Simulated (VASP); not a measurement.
# GaAs (P4_2/mmc) in VASP: notebook, part 2 of 2

VASP 6.6.1. The steps go on from the part before.

**3. Single point, PBE**

This run uses another cell than the first one, of 24.52 Å³/atom, 0.988 times its volume.

INCAR reads:

```
SYSTEM = GaAs
PREC = Accurate
ENCUT = 520
EDIFF = 1E-6
ISMEAR = 0
SIGMA = 0.1
LREAL = .FALSE.
LASPH = .TRUE.
NELM = 100
ALGO = Normal
ISIF = 2
LWAVE = .FALSE.
LCHARG = .FALSE.
GGA = PE
NBANDS = 26
```

KPOINTS reads:

```
regular mesh
0
G
  6 6 4
  0 0 0
```

POSCAR reads:

```
GaAs
1.0
    3.7663778773      0.0000000000      0.0000000000
    0.0000000000      3.7663778773      0.0000000000
    0.0000000000      0.0000000000      6.9153045537
Ga As
2 2
Direct
    0.5000000000      0.0000000000      0.0000000000
    0.0000000000      0.5000000000      0.5000000000
    0.0000000000      0.0000000000      0.2500000000
    0.0000000000      0.0000000000      0.7500000000
```

Potentials or basis: VASP PAW PBE potentials, release 64 (Ga_d, As).

Started as:

```sh
cat potpaw_PBE.64/Ga_d/POTCAR potpaw_PBE.64/As/POTCAR > POTCAR
mpirun -np 1 vasp_std > vasp.out
```

OUTCAR:

```text
SYSTEM = GaAs
   PREC = Accurate
   ENCUT = 520
   EDIFF = 1E-6
   ISMEAR = 0
   LREAL = .FALSE.
   LASPH = .TRUE.
   NELM = 100
   ISIF = 2
   GGA = PE

 ion  position               nearest neighbor table
   1  0.500  0.000  0.000-   3 2.56   4 2.56   3 2.56   4 2.56
   2  0.000  0.500  0.500-   3 2.56   4 2.56   3 2.56   4 2.56
   3  0.000  0.000  0.250-   1 2.56   2 2.56   2 2.56   1 2.56
   4  0.000  0.000  0.750-   1 2.56   2 2.56   2 2.56   1 2.56

  LATTYP: Found a simple tetragonal cell.
 ALAT       =     3.7663778773
 C/A-ratio  =     1.8360623334

  Lattice vectors:

 A1 = (   3.7663778773,   0.0000000000,   0.0000000000)
 A2 = (   0.0000000000,   3.7663778773,   0.0000000000)
 A3 = (   0.0000000000,   0.0000000000,   6.9153045537)

Analysis of symmetry for initial positions (statically):
=====================================================================
 Subroutine PRICEL returns:
 Original cell was already a primitive cell.

 Routine SETGRP: Setting up the symmetry group for a
 simple tetragonal supercell.

 Subroutine GETGRP returns: Found 16 space group operations
 (whereof  8 operations were pure point group operations)
 out of a pool of 16 trial point group operations.

The static configuration has the point symmetry D_2h.
 The point group associated with its full space group is D_4h.

Analysis of symmetry for dynamics (positions and initial velocities):
=====================================================================
 Subroutine PRICEL returns:
 Original cell was already a primitive cell.

 Routine SETGRP: Setting up the symmetry group for a
 simple tetragonal supercell.

 Subroutine GETGRP returns: Found 16 space group operations
 (whereof  8 operations were pure point group operations)
 out of a pool of 16 trial point group operations.

The dynamic configuration has the point symmetry D_2h.
 The point group associated with its full space group is D_4h.

 Subroutine INISYM returns: Found 16 space group operations
[... 115 lines left out ...]
   EFERMI =   0.00;   METHOD = LEGACY
   ISMEAR =     0;   SIGMA  =   0.10  broadening in eV -4-tet -1-fermi 0-gaus
   EFERMI_NEDOS =   21; number of points for ismear=-14 and -15
   IALGO  =     38    algorithm
   IMIX   =      4    mixing-type and parameters
     AMIX     =   0.40;   BMIX     =  1.00
     AMIX_MAG =   1.60;   BMIX_MAG =  1.00
  volume/ion in A,a.u.               =      24.52       165.50
  Fermi-wavevector in a.u.,A,eV,Ry     =   1.172077  2.214903 18.691185  1.373763
  Thomas-Fermi vector in A             =   2.308511
   LORBIT       =      0    0 simple, 1 ext, 2 COOP (PROOUT), +10 PAW based schemes
   GGA     = PE    functional components
   LHFCALC =     F    Hartree Fock is set to
   AEXX    =    0.0000 exact exchange contribution
   IVDW    =     0    specifies the selected vdW correction
   LEPSILON=     F    determine dielectric tensor
   LRPA    =     F    only Hartree local field effects (RPA)
 non-spin polarized calculation
 Gauss-broadening in eV      SIGMA  =   0.10
  energy-cutoff  :      520.00
  volume of cell :       98.10
 maximum number of plane-waves:      2672
   NGX = 15   NGY = 15   NGZ = 25

 number of electron      36.0000043 magnetization

 Free energy of the ion-electron system (eV)
  ---------------------------------------------------
  ext. energy  EPLUGINS =         0.00000000
  ---------------------------------------------------
  free energy    TOTEN  =       -14.39524629 eV

  energy without entropy =      -14.38636073  energy(sigma->0) =      -14.39080351

 E-fermi :   3.5161     XC(G=0):  -9.3609

 val. band max:        3.4805577059   @ k =   0.3333   0.0000   0.0000
 cond. band min:       3.5465391944   @ k =   0.0000   0.0000   0.2500
 fundamental gap:      0.0659814885
 Fermi energy:         3.5161275048

 k-point     1 :       0.0000    0.0000    0.0000
  band No.  band energies     occupation
      1     -11.6492      2.00000
      2     -11.5710      2.00000
      3     -11.4907      2.00000
      4     -11.4907      2.00000
      5     -11.4728      2.00000
      6     -11.4705      2.00000
[... 685 lines left out ...]
     25      10.8520      0.00000
     26      10.8812      0.00000

 [... further k-points ...]
[... 5 lines left out ...]
  --------------------------------------------------------------------------------------
  -------------------------------------------------------------------------------------
  Total        0.0142271      0.0142271      0.3328582     -0.0000000      0.0000000      0.0000000
  in kB        0.2323640      0.2323640      5.4363914     -0.0000000      0.0000000      0.0000000
  external PRESSURE =       1.9670398 kB  Pullay stress =       0.0000000 kB

 VOLUME and BASIS-vectors are now :
 -----------------------------------------------------------------------------
  energy-cutoff  :      520.00
  volume of cell :       98.10
      direct lattice vectors                 reciprocal lattice vectors
     3.766377877  0.000000000  0.000000000     0.265507082  0.000000000  0.000000000
     0.000000000  3.766377877  0.000000000     0.000000000  0.265507082  0.000000000
     0.000000000  0.000000000  6.915304554     0.000000000  0.000000000  0.144606791

 POSITION                                       TOTAL-FORCE (eV/Angst)
 -----------------------------------------------------------------------------------
      1.88319      0.00000      0.00000         0.000000      0.000000      0.000000
      0.00000      1.88319      3.45765         0.000000      0.000000      0.000000
      0.00000      0.00000      1.72883         0.000000      0.000000     -0.000000
      0.00000      0.00000      5.18648         0.000000      0.000000      0.000000
 -----------------------------------------------------------------------------------
    total drift:                                0.000000      0.000000     -0.000000

  FREE ENERGIE OF THE ION-ELECTRON SYSTEM (eV)
  ---------------------------------------------------
  free  energy   TOTEN  =       -14.3952462895 eV

  energy  without entropy=      -14.3863607271  energy(sigma->0) =      -14.39080351
```

stdout:

```text
POSCAR found type information on POSCAR GaAs
 POSCAR found :  2 types and       4 ions
 scaLAPACK will be used
 LDA part: xc-table for (Slater+PW92), standard interpolation
 POSCAR, INCAR and KPOINTS ok, starting setup
 FFT: planning ... GRIDC
 FFT: planning ... GRID_SOFT
 FFT: planning ... GRID
 WAVECAR not read
 entering main loop
```

Run time: 40 s. Hardware: 1 thread of AMD EPYC 7R43 (Zen 3), shared host; peak memory 0.19 GiB.

What came out:

```
Free energy            : -14.3952 eV
Pressure               : 0.2 GPa
Band gap on the k mesh : none (metal or under the smearing width)
```

Stress tensor (GPa, compression positive):
```
0.02 0.00 0.00
0.00 0.02 0.00
0.00 0.00 0.54
```

**4. Relaxation of cell and atoms, PBE**

This run uses another cell than the first one, of 20.19 Å³/atom, 0.813 times its volume.

INCAR reads:

```
ALGO     = Normal         # electronic algorithm
EDIFF    = 1E-6           # SCF threshold, eV
EDIFFG   = -0.04          # ionic threshold
ENCUT    = 600            # plane-wave cutoff, eV
GGA      = PE             # functional
IBRION   = 2              # ionic algorithm
ISIF     = 3              # what is computed and relaxed
ISMEAR   = 0              # smearing method
LASPH    = T              # aspherical terms in the spheres
LCHARG   = F              # write CHGCAR
LREAL    = F              # projectors in reciprocal space
LWAVE    = F              # write WAVECAR
NELM     = 100            # most SCF steps
NSW      = 90             # ionic steps
PREC     = Accurate       # precision mode
SIGMA    = 0.1            # smearing width, eV
```

KPOINTS reads:

```
k-points
0
Gamma
  6 6 4
```

POSCAR reads:

```
GaAs
1.0
    3.5810807900      0.0000000000      0.0000000000
    0.0000000000      3.5810807900      0.0000000000
    0.0000000000      0.0000000000      6.2965360700
Ga As
2 2
Direct
    0.5000000000      0.0000000000      0.0000000000
    0.0000000000      0.5000000000      0.5000000000
    0.0000000000      0.0000000000      0.2500000000
    0.0000000000      0.0000000000      0.7500000000
```

Started as:

```sh
cat potpaw_PBE.64/Ga_d/POTCAR potpaw_PBE.64/As/POTCAR > POTCAR
mpirun -np 1 vasp_std > vasp.out
```

Run time: 2.4 min. Hardware: 1 thread of AMD EPYC 7R43 (Zen 3), shared host; peak memory 0.21 GiB.

It converged, with:

| Quantity | Value |
| --- | --- |
| Free energy | -14.3941 eV |
| Relaxed volume | 24.62 Å³/atom |
| Relaxed cell | a = 3.768 Å, b = 3.768 Å, c = 6.934 Å, α = 90.00°, β = 90.00°, γ = 90.00° |
| Space group after relaxing (to 0.05 Å) | P4_2/mmc (No. 131) |
| Energy gained by relaxing | 207.8 meV/atom |
| Ionic steps | 5 |
| Pressure after relaxing | 0.0 GPa |
| Band gap on the k mesh | none (metal or under the smearing width) |

Stress tensor (GPa, compression positive):
```
-0.10  0.00  0.00
 0.00 -0.10  0.00
 0.00  0.00  0.16
```

The path:
| step | energy change (eV) | largest force (eV/Å) | pressure (GPa) | volume (Å³) |
| --- | --- | --- | --- | --- |
| 1 | 0.0000 | 0.0000 | 16.05 | 80.75 |
| 2 | -0.7285 | 0.0000 | -3.45 | 106.64 |
| 3 | -0.8308 | 0.0000 | -0.02 | 98.45 |
| 4 | -0.8308 | 0.0000 | -0.17 | 98.83 |
| 5 | -0.8313 | 0.0000 | -0.01 | 98.47 |

Final structure:
```yaml
crystal:
  lattice:
    - [3.76836, 0.00000, 0.00000]
    - [0.00000, 3.76836, 0.00000]
    - [0.00000, 0.00000, 6.93446]
  atoms:
    - { symbol: Ga, position: [0.50000, 0.00000, 0.00000] }
    - { symbol: Ga, position: [0.00000, 0.50000, 0.50000] }
    - { symbol: As, position: [0.00000, 0.00000, 0.25000] }
    - { symbol: As, position: [0.00000, 0.00000, 0.75000] }
```

Levels at points of the mesh, in eV from the Fermi level:
```csv
k point,band 16,band 17,band 18,band 19,band 20,band 21
"(0.00, 0.00, 0.00)",-1.47,-1.01,0.50,0.50,2.14,3.40
"(0.50, 0.00, 0.00)",-1.88,-0.94,0.17,0.92,1.00,4.07
"(0.50, 0.50, 0.00)",-3.11,-3.11,-0.84,0.60,0.60,1.17
"(0.00, 0.00, 0.50)",-1.21,-0.44,-0.44,1.28,1.28,3.84
"(0.50, 0.00, 0.50)",-3.27,-0.76,0.53,0.61,1.15,2.60
"(0.50, 0.50, 0.50)",-3.47,-2.22,-2.22,-0.13,-0.13,2.09
```

Caveat: the volume moved by over 15 % at a fixed basis, so the end points are rough.

**5. Overview**

```csv
task,cell,k mesh,cutoff (eV),gap on the mesh (eV),pressure (GPa)
single point,"P4_2/mmc, 24.83 Å³/atom",12 × 12 × 8,520,none,0.1
single point,"P4_2/mmc, 24.52 Å³/atom",6 × 6 × 4,520,none,0.2
relaxation of cell and atoms,relaxed,6 × 6 × 4,600,none,0.0
```

Alike in all rows: level PBE; potentials or basis VASP PAW PBE potentials, release 64 (Ga_d, As); no spin polarisation; smearing gaussian 0.1 eV.

Caveats: the volume moved by over 15 % at a fixed basis, so the end points are rough (some runs).

Total energies depend on the potentials used, so only differences within one code and one set of settings carry meaning.
